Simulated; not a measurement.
# Ca2As: a short molecular-dynamics run

Aim: set Ca2As (a slab, 6 atoms, not relaxed) in motion for 60 steps of 1 fs under a Nosé-Hoover thermostat at 600 K, and see how temperature, energy and positions respond.

Method: DFT PBE, plane waves, PAW, scalar-relativistic, no spin polarisation.

## (1) The structure to begin with

The cell holds 6 atoms (As2Ca4): a = 4.613 Å, b = 8.640 Å, c = 14.080 Å, α = 90.00°, β = 90.00°, γ = 72.16°.

Coordinates:

```
CELL_PARAMETERS angstrom
4.61343 0.00000 0.00000
2.64627 -8.22445 0.00000
0.00000 0.00000 14.07987
ATOMIC_POSITIONS crystal
Ca 0.43640 0.15936 0.28281
Ca 0.98967 0.06177 0.15023
Ca 0.30555 0.36085 0.07918
Ca 0.59594 0.78219 0.19581
As 0.11288 0.76994 0.03496
As 0.82232 0.40718 0.26250
```

## (2) Molecular dynamics

Input file input.yaml:

```yaml
crystal:
  lattice:
    - [4.613431, 0.0, 0.0]
    - [2.646272, -8.224453, 0.0]
    - [0.0, 0.0, 14.079872]
  atoms:
    - { symbol: Ca, position: [0.436405, 0.159364, 0.282815] }
    - { symbol: Ca, position: [0.989668, 0.061771, 0.150233] }
    - { symbol: Ca, position: [0.305549, 0.36085, 0.079182] }
    - { symbol: Ca, position: [0.595938, 0.782193, 0.195808] }
    - { symbol: As, position: [0.112877, 0.769941, 0.034957] }
    - { symbol: As, position: [0.82232, 0.40718, 0.262501] }
kpoints:
  mp_grid: { grid: [3, 2, 1] }
magnetization:
  spin_polarized: false
scf:
  occupations: { method: gaussian, width: 0.1 }
hamiltonian:
  pseudopotentials: { kind: paw }
  xc: pbe
basis:
  ecutwfc: 420
md:
  timestep: 1.0
  n_steps: 60
  ensemble: nvt_nose_hoover
  temperature: 600.0
  initial_velocities: maxwell_boltzmann
  seed: 179277
```

Launch:

```bash
> dft run input.yaml --threads 2 --pin off --max-ram 2560MiB --backend cpu --events-out ev --progress --plain --runs-dir out
```

Q: Predict the outcome of this session. Wanted: temperature, first and last step; temperature, second half; potential energy, second half; largest change of the conserved energy; mean square displacement, second half.

As calculated:

| quantity | value |
| --- | --- |
| length | 60 steps of 1 fs |
| temperature, first and last step | 600 and 2492 K |
| temperature, second half | mean 3257 K, from 2492 to 3598 K |
| potential energy, second half | -407 meV/atom from the start |
| largest change of the conserved energy | 0.12 meV/atom |
| mean square displacement, second half | Ca 0.252, As 0.060 Å² |

Against a set 600 K the second half averages 3257 K with a spread of 319 K (in equilibrium 6 atoms would scatter by about 219 K, over a far longer run); the potential energy of that half lies 407 meV/atom under the start, so the atoms have moved to lower-lying arrangements, and the energy set free heats the cell. The conserved energy strays from its start by at most 0.12 meV/atom, under 0.1 % of the mean kinetic energy, so a step of 1 fs is short enough over this time. The farthest move is 0.84 Å, against a mean nearest distance of 3.0 Å at the start: no atom has changed site so far. Averages from a run of 60 fs with 6 atoms are rough.

Timing: the run behind this (6 atoms in its input) took 2.3 min of wall time on 2 threads of Arm Neoverse V2, with a peak memory of 0.66 GiB. The host was shared with other jobs. The program was a development build.
